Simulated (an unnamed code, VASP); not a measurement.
**MgSe: VASP beside the unnamed code**

```
Mg Se
1.0
     3.59100    0.00000    0.00000
    -1.79550    3.10990    0.00000
     0.00000    0.00000    3.45923
Mg Se
1 1
Direct
  0.33333 0.66667 0.50000
  0.00000 0.00000 0.00000
```

Alike in both runs: task single point; functional PBE; k mesh 6 × 6 × 6; occupations gaussian, width 0.1 eV; no spin polarisation.

|  | VASP | unnamed code |
| --- | --- | --- |
| version | VASP 6.6.1 | unnamed code |
| potentials or method | VASP PAW PBE potentials, release 64 (Mg, Se) | scalar-relativistic, plane waves, PAW |
| plane-wave cutoff (eV) | 520 | 420 |
| valence electrons in the cell | 8 | 26 |

```csv
,VASP,unnamed code,unnamed code less VASP
gap on the k mesh at the Fermi level (eV),none,none,-
pressure (GPa),8.2,8.3,+0.11
largest component of the traceless stress (GPa),4.38,4.40,+0.023
```

A gap of «none» marks a metal or a gap that the smearing closes. The two sets of potentials don't hold the same shells in valence.

Run times:

|  | VASP | unnamed code |
| --- | --- | --- |
| wall time | not given | 1.7 s |
| run on | 1 core | 1 thread |
| processor | Intel Xeon Platinum 8488C (Sapphire Rapids) | Arm Neoverse V1 |
| launch command | `mpirun -np 1 vasp_std > vasp.out` | `dft run input.yaml --threads 1 --pin off --max-ram 2048MiB --backend cpu --events-out ev --progress --plain --runs-dir out` |

Each run was timed once on a shared host, so it is rough. A time includes anything else that the run computed. The unnamed code was a development build.
